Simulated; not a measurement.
# Al started on a Ti site and a Ba vacancy, 3.44 Å apart on the ideal sites in cubic perovskite BaTiO3, 39 atoms, charge −1

All numbers come from an electronic-structure code (PAW, plane waves, no spin–orbit coupling) at the single k point (¼, ¼, ¼) without its symmetry partners. The atoms were relaxed with PBEsol in a fixed cell; other functionals are single points on those atoms unless said otherwise. The valence top and gap of the host come from its small cell on a dense mesh, with the band extrema sought between the mesh points, lined up by the mean potential, PBEsol gap 1.81 eV, r²SCAN gap 2.22 eV. The charge correction uses an assumed dielectric constant of 300.

Relaxed structure:

```
Ba Al Ti O
1.0
     7.94042    0.00000    0.00000
     0.00000    7.94042    0.00000
     0.00000    0.00000    7.94042
Ba Al Ti O
7 1 7 24
Cartesian
  0.0011 7.9373 3.9982
  0.0015 3.9891 0.0059
  0.0308 3.9642 3.9745
  3.9944 7.9369 0.0049
  3.9684 0.0287 3.9725
  3.9689 3.9633 0.0365
  3.9611 3.9549 3.9655
  1.9426 1.9386 1.9476
  1.8916 1.8889 6.1101
  1.8925 6.1018 1.8980
  2.0493 5.9081 5.9167
  6.1080 1.8893 1.8973
  5.9125 2.0439 5.9177
  5.9124 5.9086 2.0537
  6.0649 6.0604 6.0692
  1.9907 1.9860 0.0103
  1.9733 1.9704 3.9078
  2.0195 5.9259 0.0318
  1.9885 5.9648 3.9991
  5.9320 2.0154 0.0316
  5.9685 1.9855 3.9999
  5.9191 5.9160 7.9238
  5.9531 5.9492 3.9399
  0.0059 1.9878 1.9965
  0.0262 2.0152 5.9368
  0.0264 5.9270 2.0247
  7.9188 5.9159 5.9243
  3.9012 1.9691 1.9787
  3.9950 1.9851 5.9735
  3.9948 5.9648 1.9935
  3.9345 5.9489 5.9579
  1.9909 0.0014 1.9947
  2.0194 0.0225 5.9350
  1.9741 3.8970 1.9808
  1.9879 3.9904 5.9731
  5.9315 0.0229 2.0246
  5.9188 7.9152 5.9241
  5.9675 3.9907 1.9933
  5.9539 3.9311 5.9589
```

Chemical potentials μ are those of reference phases of the elements at zero temperature by the same functional (the usual solids, diamond for C, grey Sn, and the molecules H2, N2, O2, F2, Cl2, Br2 and S8).

| functional | E(defect) − E(host) − Σ nμ + q·E_VBM (eV) | monopole (eV) | alignment (eV) | formation energy at E_F = VBM (eV) | moment (μB) | wall time, shared host |
| --- | --- | --- | --- | --- | --- | --- |
| PBEsol | 10.79 | 0.01 | 1.13 | 11.93 | 2.0 | 120 s on 7 threads of Neoverse-V2 (relaxation) |
| r²SCAN | 11.60 | 0.01 | 1.13 | 12.74 | 2.0 | 44 s on 7 threads of Neoverse-V2 |

(1) How does the monopole term follow by hand for this cubic cell?

r²SCAN one-electron levels near the gap (the ten most localised at most), from the host's valence top, not corrected for the charge's images:

| level (eV) | spin | filling | atoms sharing it | element of the atom with most weight |
| --- | --- | --- | --- | --- |
| -0.20 | down | 1.00 | 19.0 | spread |
| -0.06 | down | 0.00 | 8.6 | O |
| -0.05 | down | 0.00 | 8.5 | O |

The charge may sit partly in a band of the host, at the cell's one k point and not at the band edge; then the formation energy is too high and the charge correction doesn't apply as it stands.

PBEsol tends to spread a hole over several anions where a hybrid would trap it on one, and single points on PBEsol atoms lack that distortion.

All elements are taken at their own reference at once; growth conditions shift these energies, within the limits that competing phases set.

The ideal cubic host may itself distort, and that gain is in these energies.

One k point and a cell of this size can leave errors of several tenths of an eV in such numbers.

Results:

(1) q²·α·e²/(4πε₀)/(2εL) with the Madelung constant α = 2.837 and e²/4πε₀ = 14.40 eV·Å: 1 × 2.837 × 14.40 / (2 × 300 × 7.940) = 0.01 eV.
